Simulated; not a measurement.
**Rb2PdBr6: relaxing cell and atoms**

The start is Rb2PdBr6, a known structure type filled with other elements, at an estimated volume. Where does it settle when we relax cell and atoms, and what is it like there?

Program: an electronic-structure code. Level of theory: DFT, r2SCAN, no spin polarisation, plane waves, PAW. These are calculated values, not measurements.

## Step 1: The cell

It takes space group Fm-3m (No. 225, cubic). Conventional cell: a = 10.307 Å, b = 10.307 Å, c = 10.307 Å, α = 90.00°, β = 90.00°, γ = 90.00°. Pd (site symmetry m-3m) has 6 Br at 2.47 Å as nearest neighbours. Rb (site symmetry -43m) has 12 Br at 3.65 Å as nearest neighbours. Around Br (site symmetry 4mm) lie 1 Pd at 2.47 Å.

Coordinates:

```cif
data_structure
_symmetry_space_group_name_H-M 'P 1'
_symmetry_Int_Tables_number 1
_cell_length_a 7.2879
_cell_length_b 7.2879
_cell_length_c 7.2879
_cell_angle_alpha 60.000
_cell_angle_beta 60.000
_cell_angle_gamma 60.000
_cell_volume 273.71
loop_
_atom_site_label
_atom_site_type_symbol
_atom_site_fract_x
_atom_site_fract_y
_atom_site_fract_z
_atom_site_occupancy
Pd1 Pd 0.00000 0.00000 0.00000 1
Rb1 Rb 0.25000 0.25000 0.25000 1
Rb2 Rb 0.75000 0.75000 0.75000 1
Br1 Br 0.76000 0.24000 0.24000 1
Br2 Br 0.24000 0.76000 0.24000 1
Br3 Br 0.24000 0.76000 0.76000 1
Br4 Br 0.76000 0.24000 0.76000 1
Br5 Br 0.24000 0.24000 0.76000 1
Br6 Br 0.76000 0.76000 0.24000 1
```

It starts from an earlier solution of the starting cell (checkpoint.read).

## Step 2: The relaxation

The input, input.yaml:

```yaml
crystal:
  lattice:
    - [0.0, 5.15331881, 5.15331881]
    - [5.15331881, 0.0, 5.15331881]
    - [5.15331881, 5.15331881, 0.0]
  atoms:
    - { symbol: Pd, position: [0.0, 0.0, 0.0] }
    - { symbol: Rb, position: [0.25, 0.25, 0.25] }
    - { symbol: Rb, position: [0.75, 0.75, 0.75] }
    - { symbol: Br, position: [0.76, 0.24, 0.24] }
    - { symbol: Br, position: [0.24, 0.76, 0.24] }
    - { symbol: Br, position: [0.24, 0.76, 0.76] }
    - { symbol: Br, position: [0.76, 0.24, 0.76] }
    - { symbol: Br, position: [0.24, 0.24, 0.76] }
    - { symbol: Br, position: [0.76, 0.76, 0.24] }
  symmetry: { tolerance: 0.0003 }
kpoints:
  mp_grid: { grid: [6, 6, 6], shift: [0, 0, 0] }
magnetization:
  spin_polarized: false
scf:
  occupations: { method: gaussian, width: 0.1304 }
  lower_state_search: "off"
hamiltonian:
  pseudopotentials: { kind: paw }
  xc: r2scan
basis:
  ecutwfc: 500
  fft_grid_basis: typed
relax:
  max_steps: 60
  cell: { p_target: 0.0 }
output:
  forces: true
  stress: true
  eigenvalues: true
  bader: true
  populations: true
  elf: true
  write_potential: true
  volumetric_format: npy
  dos:
    e_range: [-12, 8]
    de: 0.05
    projected: { site_lists: { Br: [Br], Pd: [Pd], Rb: [Rb] } }
  write_density: true
checkpoint:
  read: saved_state
```

The run is started by

```bash
$ dft run input.yaml --threads 2 --pin off --max-ram 2560MiB --backend cpu --events-out ev --progress --plain --runs-dir out
```

Standard output, shortened:

```text
Warning: RAYON_NUM_THREADS=2 ignored (pool sized by the plan → 2); use --threads N
[...]
Pseudopotentials: kind: paw
Pseudopotential: Pd, paw, valence charge 18, recommended cutoff 500 eV (meta_gga), Pd.paw
Pseudopotential: Rb, paw, valence charge 9, recommended cutoff 500 eV (meta_gga), Rb.paw
Pseudopotential: Br, paw, valence charge 7, recommended cutoff 500 eV (meta_gga), Br.paw
Functional definition: r2SCAN
[...]
Crystal: 9 atoms, lattice volume = 273.710 Å³
Basis set: ecut = 500 eV, 6879 PW (Γ), exchange–correlation on 216×216×216 points (64 copies of the dense FFT grid, shifted against one another)
Bands: 48, of which v1, the nominal top of the filled ones, is band 39 counted from 1 (38 counted from 0)
Symmetry: 48 space group operations
Space group: Fm-3m (ITA 225), of the structure as read, at distance tolerance 1.9e-3 Å
k-points: 16 of 216
[...]
SCF iter   1: F=-30309.208109 eV  HF=-30309.206018 eV  |F-HF|=2.09e-3  |Δ(HF+E_count)|=         —  Δρ=8.41e-4  dr2=4.31e-4  dr2_τ=4.18e-4  ethr=1.25e-6  ⟨swp⟩=2.9  Hψ=6271  notcnv=0
[...]
relax step   1: F+E_penalty+E_count = -30309.20831129 eV  Δ(F+E_penalty+E_count) = +0.000e0 eV  max|allowed force component| = 1.142e-1 eV/Å  Δτ_max = 0.0000 Å  P = +1.131 GPa  Ω = 273.710 Å³  (6 SCF iters, dr2 threshold 1.00e-7 eV, accepted)
[...]
relax step   2: F+E_penalty+E_count = -30309.24162840 eV  Δ(F+E_penalty+E_count) = -3.332e-2 eV  max|allowed force component| = 3.037e-2 eV/Å  Δτ_max = 0.0119 Å  P = +0.140 GPa  Ω = 283.686 Å³  energy of the carried Pulay correction = -2.257e-3 eV  (8 SCF iters, dr2 threshold 9.00e-7 eV, accepted)
[...]
relax step   3: F+E_penalty+E_count = -30309.24347756 eV  Δ(F+E_penalty+E_count) = -1.849e-3 eV  max|allowed force component| = 2.245e-2 eV/Å  Δτ_max = 0.0146 Å  P = +0.056 GPa  Ω = 287.636 Å³  energy of the carried Pulay correction = -3.129e-3 eV  (7 SCF iters, dr2 threshold 5.76e-8 eV, accepted)
[...]
SCF iter   2: F=-30309.243656 eV  HF=-30309.243695 eV  |F-HF|=3.89e-5  |Δ(HF+E_count)|=   1.06e-4  Δρ=1.26e-4  dr2=4.82e-5  dr2_τ=5.92e-6  ethr=1.02e-7  ⟨swp⟩=2.0  Hψ=1441  notcnv=0
```

## Step 3: The output, continued

The log, continued:

```text
SCF iter   3: F=-30309.243687 eV  HF=-30309.243687 eV  |F-HF|=2.90e-7  |Δ(HF+E_count)|=   8.18e-6  Δρ=4.75e-5  dr2=3.14e-6  dr2_τ=2.10e-7  ethr=6.18e-8  ⟨swp⟩=2.0  Hψ=998  notcnv=0
SCF iter   4: F=-30309.243605 eV  HF=-30309.243605 eV  |F-HF|=2.14e-8  |Δ(HF+E_count)|=   8.16e-5  Δρ=7.29e-6  dr2=1.66e-7  dr2_τ=1.18e-8  ethr=4.02e-9  ⟨swp⟩=2.9  Hψ=1500  notcnv=0
SCF iter   5: F=-30309.243605 eV  HF=-30309.243605 eV  |F-HF|=4.37e-9  |Δ(HF+E_count)|=   5.88e-8  Δρ=2.05e-6  dr2=1.61e-8  dr2_τ=8.47e-10  ethr=4.04e-11  ⟨swp⟩=11.9  Hψ=5788  notcnv=0
SCF 4 converged in 5 iterations: F = -30309.243605 eV  dr2 = 1.61e-8
relax step   4: F+E_penalty+E_count = -30309.24360527 eV  Δ(F+E_penalty+E_count) = -1.277e-4 eV  max|allowed force component| = 6.965e-4 eV/Å  Δτ_max = 0.0020 Å  P = -0.002 GPa  Ω = 287.696 Å³  energy of the carried Pulay correction = -3.142e-3 eV  (5 SCF iters, dr2 threshold 3.15e-8 eV, accepted)
Basis set: ecut = 500 eV, 7391 PW (Γ), exchange–correlation on 240×240×240 points (64 copies of the dense FFT grid, shifted against one another)
Initial wavefunctions: pseudopotential atomic-orbital guess (no wavefunctions were taken with the density)
iter 1 solved again at ethr=5.07e-7 eV; its pass at ethr=3.10e-3 eV (dr2=3.96e-4 eV) is discarded
SCF iter   1: F=-30309.247000 eV  HF=-30309.246988 eV  |F-HF|=1.20e-5  |Δ(HF+E_count)|=         —  Δρ=7.95e-5  dr2=2.15e-6  dr2_τ=1.55e-5  ethr=5.07e-7  ⟨swp⟩=3.0  Hψ=6514  notcnv=0
preconditioner: auto → Resta (q_TF=auto, 2.195 Å⁻¹)  ε∞=3.3  [insulator: Δε(μ)=0.705 eV  Ē_g=11.803 eV  σ=0.130 eV  W_gap=1.00  n_scr=58 (ndim 8)  ℏωp=17.8 eV  f_vac=0.026  D(μ)=0.00/eV (n_scr^D=0)  ε∞_Penn≈3.3]
SCF iter   2: F=-30309.246919 eV  HF=-30309.246918 eV  |F-HF|=1.75e-6  |Δ(HF+E_count)|=   7.07e-5  Δρ=4.14e-5  dr2=8.83e-7  dr2_τ=9.43e-7  ethr=2.76e-9  ⟨swp⟩=2.0  Hψ=1376  notcnv=0
SCF iter   3: F=-30309.246918 eV  HF=-30309.246920 eV  |F-HF|=2.35e-6  |Δ(HF+E_count)|=   2.40e-6  Δρ=2.51e-5  dr2=2.62e-6  dr2_τ=1.93e-7  ethr=1.13e-9  ⟨swp⟩=2.1  Hψ=1171  notcnv=0
SCF iter   4: F=-30309.246920 eV  HF=-30309.246920 eV  |F-HF|=8.29e-9  |Δ(HF+E_count)|=   3.44e-7  Δρ=3.14e-6  dr2=1.29e-8  dr2_τ=5.54e-9  ethr=1.13e-9  ⟨swp⟩=2.1  Hψ=1315  notcnv=0
SCF iter   5: F=-30309.246920 eV  HF=-30309.246920 eV  |F-HF|=2.44e-10  |Δ(HF+E_count)|=   1.22e-8  Δρ=3.97e-7  dr2=3.62e-10  dr2_τ=1.50e-10  ethr=1.65e-11  ⟨swp⟩=2.0  Hψ=1315  notcnv=0
SCF iter   6: F=-30309.246920 eV  HF=-30309.246920 eV  |F-HF|=7.28e-12  |Δ(HF+E_count)|=  3.02e-10  Δρ=1.09e-7  dr2=6.99e-11  dr2_τ=2.15e-12  ethr=1.00e-12  ⟨swp⟩=13.1  Hψ=5199  notcnv=0
SCF 5 converged in 6 iterations: F = -30309.246920 eV  dr2 = 6.99e-11
relax step   5: F+E_penalty+E_count = -30309.24691965 eV  Δ(F+E_penalty+E_count) = -3.314e-3 eV  max|allowed force component| = 7.105e-4 eV/Å  Δτ_max = 0.0000 Å  P = +0.001 GPa  Ω = 287.696 Å³  stress off target by 9.45e-4 GPa  SCF on the basis re-selected at this cell (its energy is not comparable with the rows above)  (6 SCF iters)
basis re-selected at this cell: Δ(F+E_penalty+E_count) = -3.314e-3 eV, ΔP = +0.003 GPa vs the last step (what re-selecting the basis moved, of the pressure what is left beyond the Pulay correction that the steps carried, after the strain that the cell walked since its last selection, with what the two solves' SCF thresholds leave and, on support functions, any second-order correction that the steps lacked; it is no measure of the basis error at this ecutwfc). The dense FFT grid was sized anew with the basis: this SCF ran on 60×60×60 points, the steps before it on 54×54×54, so part of this shift can come from that change (see relax.cell in the input reference). This SCF's stress stands 9.45e-4 GPa from its target on what of the cell is left free (relax.cell.stress_tol is 5.00e-2 GPa) and its largest allowed force component is 7.11e-4 eV/Å (relax.f_tol is 1.00e-2 eV/Å): within both
SCF converged after 6 iterations
Free energy (F): -30309.246920 eV
Harris-Foulkes:  -30309.246920 eV  (|F-HF|=7.28e-12)
Internal energy: -30309.246917 eV  (E = F + TS)
E sigma→0 (E₀):  -30309.246918 eV
Entropy (-TS):   -0.000003 eV (-0.000 meV/atom)
Fermi energy:    3.154360 eV
--- Per-component energies (eV) ---
  E_band       = -736.177140
  E_kinetic    = 1699.571612
  E_local      = -6746.774666  (includes V_loc(G=0)·N_el)
  E_nonlocal   = 979.359078
  E_hartree    = 2483.230265
  E_xc         = -1912.562773
  E_vxc        = -1219.056113  (∫ρ·V_xc dr)
  E_paw        = -22661.336809  (= ΣΔE_a)
  E_vpaw       = -483.693757  (= ΣTr[D̂ρ^β])
  E_aug_tail   = 0.000109  (compensation charges beyond the density's cutoff)
  E_vtau       = 67.956166  (kinetic-family band-sum trace: ∫τ·v_τ [+ j·A + Jᵃ·Aᵃ] dr)
  E_ewald      = -4149.038630
  E_core_change = -1.695104  (= ΣΔE_core)
  E_smearing   = -0.000003  (= −TS)
  E_closure    = 0.000000  (closes the sum)
  Σ components = -30309.246920   (vs F -30309.246920, Δ=0.00e0)
--- Forces (eV/Å), atoms counted from 1 ---
  atom   1  Pd    -0.00000000     0.00000000     0.00000000
  atom   2  Rb     0.00000000     0.00000000     0.00000000
  atom   3  Rb    -0.00000000    -0.00000000    -0.00000000
  atom   4  Br    -0.00071055     0.00000000     0.00000000
  atom   5  Br     0.00000000    -0.00071055     0.00000000
  atom   6  Br     0.00071055    -0.00000000    -0.00000000
  atom   7  Br    -0.00000000     0.00071055     0.00000000
  atom   8  Br     0.00000000     0.00000000    -0.00071055
  atom   9  Br    -0.00000000    -0.00000000     0.00071055
  max |Σ_I F_I| component: 1.86e-17 eV/Å
--- Stress (GPa, compression-positive) ---
        0.000945      -0.000000      -0.000000
       -0.000000       0.000945      -0.000000
        0.000000      -0.000000       0.000945
  P = ⅓ Tr σ = 0.0009 GPa (0.009 kbar)
--- Band table (eV; the first three rows and the last of 16) ---
  k-point 0: bands = ["-84.6565", "-49.4923", "-49.4923", "-49.4923", "-22.9411", "-22.9379", "-11.7505", "-11.0885", "-11.0885", "-11.0885", "-10.9594", "-10.9594", "-6.5330", "-6.5330", "-6.5330", "-6.4888", "-6.4888", "-6.4888", "-1.6581", "-1.4214", "-1.4214", "-0.9752", "-0.9752", "-0.9752", "-0.0237", "-0.0237", "-0.0237", "1.5522", "1.5522", "1.5522", "1.8837", "1.8837", "1.8837", "2.4025", "2.4025", "2.4025", "2.7860", "2.7860", "2.7860", "4.5457", "4.5457", "8.2794", "8.8161", "9.3734", "9.3734", "9.4109", "10.2637", "10.2637"]
  k-point 1: bands = ["-84.6565", "-49.4923", "-49.4923", "-49.4923", "-22.9408", "-22.9381", "-11.7282", "-11.1235", "-11.0810", "-11.0810", "-10.9692", "-10.9692", "-6.5260", "-6.5260", "-6.5148", "-6.4875", "-6.4875", "-6.4791", "-1.5610", "-1.4599", "-1.4599", "-0.9782", "-0.9603", "-0.9603", "-0.0868", "0.0983", "0.0983", "1.5029", "1.5029", "1.5111", "1.8805", "1.8805", "1.9288", "2.1878", "2.3789", "2.3789", "2.6745", "2.6745", "2.7252", "4.4568", "4.4568", "8.5670", "9.0942", "9.5839", "9.5839", "9.6181", "10.3735", "10.5598"]
  k-point 2: bands = ["-84.6565", "-49.4923", "-49.4923", "-49.4923", "-22.9402", "-22.9386", "-11.6746", "-11.2024", "-11.0595", "-11.0595", "-10.9950", "-10.9950", "-6.5099", "-6.5099", "-6.4871", "-6.4871", "-6.4779", "-6.4604", "-1.5268", "-1.5268", "-1.3526", "-0.9510", "-0.9270", "-0.9270", "-0.2301", "0.3581", "0.3581", "1.3792", "1.4166", "1.4166", "1.8119", "1.8667", "1.8667", "2.0473", "2.3211", "2.3211", "2.4222", "2.4222", "2.5756", "4.3090", "4.3090", "9.2260", "9.7779", "9.9865", "10.1016", "10.1016", "10.6960", "11.0416"]
  k-point 15: bands = ["-84.6565", "-49.4923", "-49.4923", "-49.4923", "-22.9396", "-22.9391", "-11.6084", "-11.2001", "-11.1080", "-11.1062", "-11.0312", "-10.9717", "-6.4804", "-6.4780", "-6.4738", "-6.4733", "-6.4675", "-6.4565", "-1.7415", "-1.4928", "-1.0198", "-0.9603", "-0.9134", "-0.8593", "0.2348", "0.2489", "0.4032", "1.3011", "1.3557", "1.5170", "1.5327", "1.5819", "1.9100", "2.0092", "2.0894", "2.1468", "2.1496", "2.2626", "2.6076", "3.7229", "4.3865", "10.5522", "10.5604", "10.8820", "11.1097", "11.1922", "11.3505", "11.4634"]
--- Relaxed structure (4 steps of the walk, 4 accepted, 1 SCFs on fresh bases) ---
  F+E_penalty+E_count = -30309.24691965 eV   max|allowed force component| = 7.105e-4 eV/Å   (the final SCF, on the basis selected at the relaxed cell)
  cell:  # Å, volume = 287.6962 Å³
    - [1.1146126321959105e-34, 5.239639267408519, 5.239639267408519]
    - [5.239639267408519, -2.2292252643918205e-34, 5.239639267408519]
    - [5.239639267408519, 5.239639267408519, 3.980759400699678e-34]
  atoms:
    - { symbol: Pd, position: [-1.2155815407052495e-19, -9.3506272361942e-20, 1.0285689959813646e-19] }
    - { symbol: Rb, position: [0.25, 0.25, 0.25] }
    - { symbol: Rb, position: [0.7499999999999999, 0.7499999999999999, 0.7499999999999999] }
    - { symbol: Br, position: [0.7623763984822192, 0.23762360151778078, 0.23762360151778084] }
    - { symbol: Br, position: [0.23762360151778078, 0.7623763984822192, 0.23762360151778084] }
    - { symbol: Br, position: [0.23762360151778084, 0.7623763984822192, 0.7623763984822192] }
    - { symbol: Br, position: [0.7623763984822192, 0.23762360151778084, 0.7623763984822192] }
    - { symbol: Br, position: [0.23762360151778078, 0.23762360151778078, 0.7623763984822192] }
    - { symbol: Br, position: [0.7623763984822192, 0.7623763984822192, 0.23762360151778084] }
--- Löwdin populations: 9 sites ---
  site symbol       q [e]
     0     Pd     16.7232
     1     Rb      8.3170
     2     Rb      8.3170
     3     Br      7.3816
     4     Br      7.3816
     5     Br      7.3816
     6     Br      7.3816
     7     Br      7.3816
     8     Br      7.3816
  spilling = 0.004532 (of n_electrons = 78.000000)
--- Bader charges: 9 sites ---
  site symbol  charge [e]  shift [e]
     0     Pd      0.7212     0.0136
     1     Rb      0.8700     0.0000
     2     Rb      0.8700     0.0000
     3     Br     -0.4102     0.0023
     4     Br     -0.4102     0.0023
     5     Br     -0.4102     0.0023
     6     Br     -0.4102     0.0023
     7     Br     -0.4102     0.0023
     8     Br     -0.4102     0.0023
  estimated error of the sums over rays = 1.0e-4 e
```

It took 3.6 min on 2 threads of Arm Neoverse N1, shared host; peak memory 1.6 GiB.

Step by step:

```
step  energy from step 1 (eV/cell)  largest force component (eV/Å)  pressure (GPa)  volume (Å³)
   1                        0.0000                          0.1142            1.13       273.71
   2                       -0.0333                          0.0304            0.14       283.69
   3                       -0.0352                          0.0224            0.06       287.64
   4                       -0.0353                          0.0007            0.00       287.70
   5                       -0.0386                          0.0007            0.00       287.70
```

Step 1 is the start. Step 5 repeats the geometry before on a plane-wave basis chosen anew for that cell, so the energy can jump there without any move; the table keeps such jumps.

| input's cell | before | after | change |
| --- | --- | --- | --- |
| a (Å) | 7.288 | 7.410 | +1.7 % |
| b (Å) | 7.288 | 7.410 | +1.7 % |
| c (Å) | 7.288 | 7.410 | +1.7 % |
| volume (Å³/atom) | 30.41 | 31.97 | +5.1 % |

The largest move, 0.02 Å, apart from the change of the cell, is shared by several atoms, Br8 among them.

## Step 4: States by energy

States per cell by energy window, from dos.tsv and pdos.tsv (tetrahedra; eV from the Fermi level):

```
from    to  total  Br p  Pd d
-4.5  -4.0   7.59  3.31  4.06
-4.0  -3.5   0.19  0.05  0.14
-3.5  -3.0   2.08  2.00  0.03
-3.0  -2.5   3.92  3.77  0.02
-2.5  -2.0   0.00  0.00  0.00
-2.0  -1.5   7.23  6.17  0.78
-1.5  -1.0   7.28  6.40  0.75
-1.0  -0.5   8.63  8.24  0.32
-0.5   0.0   0.85  0.85  0.00
 0.0   0.5   0.03  0.02  0.01
 0.5   1.0   1.36  0.88  0.42
 1.0   1.5   2.61  1.78  0.75
 1.5   2.0   0.00  0.00  0.00
 2.0   2.5   0.00  0.00  0.00
 2.5   3.0   0.00  0.00  0.00
```

On the mesh the valence top lies at -0.37 eV and the conduction bottom at 0.34 eV on this scale.

## Step 5: Atomic charges

By element, from the tables in the log (a charge is positive for electrons lost): Löwdin charges also hold the electrons that the projection spills.

```
element  atoms  Bader charge (e)  Bader volume (Å³)  Löwdin charge (e)
     Pd      1             +0.72               14.2              +1.28
     Rb      2             +0.87               28.6              +0.68
     Br      6             -0.41               36.0              -0.38
```

The Löwdin projection spills 0.5 % of the electrons and depends on the orbitals chosen; where it disagrees with Bader's partition, neither is an observable.

## Step 6: Fields in real space

Maps in the plane spanned by b and c at height 0.250 along a (axes of the input's cell), one cell: b runs left to right (22 points from zero), c bottom to top (22 points), 60° apart. Inside the augmentation spheres the fields are the smooth ones.

Valence density. Ten steps from '0' (0.02 e/Å³) to '9' (2.13 e/Å³), finer at the low end (step k begins (100^(k/10) - 1)/99 of the way up):
```
3455542100123455443333
4567765310024677764333
4578887531024688886533
4578888752114688788643
3478747864213588558864
3358866875311468757874
3246888886310247888875
3124678875310024688875
3112356665310002456664
2100134443210000134443
1111112222111111111222
1234331100112333321001
1356764200023556542100
1468997520024678765310
1379999852124688887531
1369989974124688678752
2147998996313578648864
2125899997311368878875
3102579986410246888875
3100246765310124577765
3211113343211112345554
3333221111112333334443
```

ELF. Ten even steps from '0' (0.00) to '9' (0.92):
```
1368874000026887520010
2589999610048999873101
2688899960038999898410
1687128984017995138830
0487000897104895003972
0279500598301698001885
1048984698500279855997
3016999998610037999998
4001799997510002689998
2000047886200000147886
0000000342000110001342
0035410000002565310000
0378985100026788874000
0599999720048999998610
0499869971038996589960
0189602995007994008994
1059920698104998002997
3017996899400799501898
4001799998500168977898
2000158997300014788886
1000001453000000246653
0124310000002431001221
```

Atoms within 0.2 Å of the plane, in fractions of b and c: Rb at (0.25, 0.25), Br at (0.76, 0.24), Br at (0.76, 0.76), Br at (0.24, 0.76).

Along short contacts, where the density is least:

```
contact  length (Å)  minimum at (fraction)  density (e/Å³)   ELF
Rb2–Br4       3.707                   0.47           0.041  0.02
```

```
fraction  Rb2–Br4
     0.2      1.5
     0.3    0.368
     0.4   0.0707
     0.5   0.0446
     0.6    0.123
     0.7    0.434
     0.8     1.14
```

(Smooth valence density in e/Å³ at fractions of each contact.)

## Step 7: Outcome

| quantity | value |
| --- | --- |
| moves | 3 |
| energy gained | 3.9 meV/atom |
| largest move | 0.02 Å (Br) |
| space group (0.01 Å), before / after | Fm-3m / Fm-3m |
| cell | a = 7.410 Å, b = 7.410 Å, c = 7.410 Å, α = 60.00°, β = 60.00°, γ = 60.00° |
| volume | 31.97 Å³/atom (+5.1 %) |
| pressure at the end | 0.00 GPa |
| formation energy (elements from separate runs) | -1.15 eV/atom |
| gap (mesh) | 0.71 eV, indirect |
| least direct gap | 0.73 eV |
| Bader charges | Pd +0.72, Rb +0.87, Br -0.41 e |

In words: The volume grew by 5.1 %, and the largest move of an atom is 0.02 Å apart from the change of the cell; the energy fell by 3.9 meV per atom. The run held to 48 symmetry operations, so a lower structure without them is not ruled out. It is gapped: 0.71 eV, with the least direct gap at 0.73 eV; within 0.7 eV of the edges the states project mainly on Br p (96 %) below and Br p (65 %) and Pd d (31 %) above. Gaps from semilocal functionals tend to lie below the measured ones. Rb loses most charge (+0.87 e on average) and Br gains most (-0.41 e). Against the elements' reference phases (Pd fcc, Rb bcc, solid Br2 (Cmce); separate runs with the same functional) the formation energy is -1.15 eV per atom, a bound cell by that test.
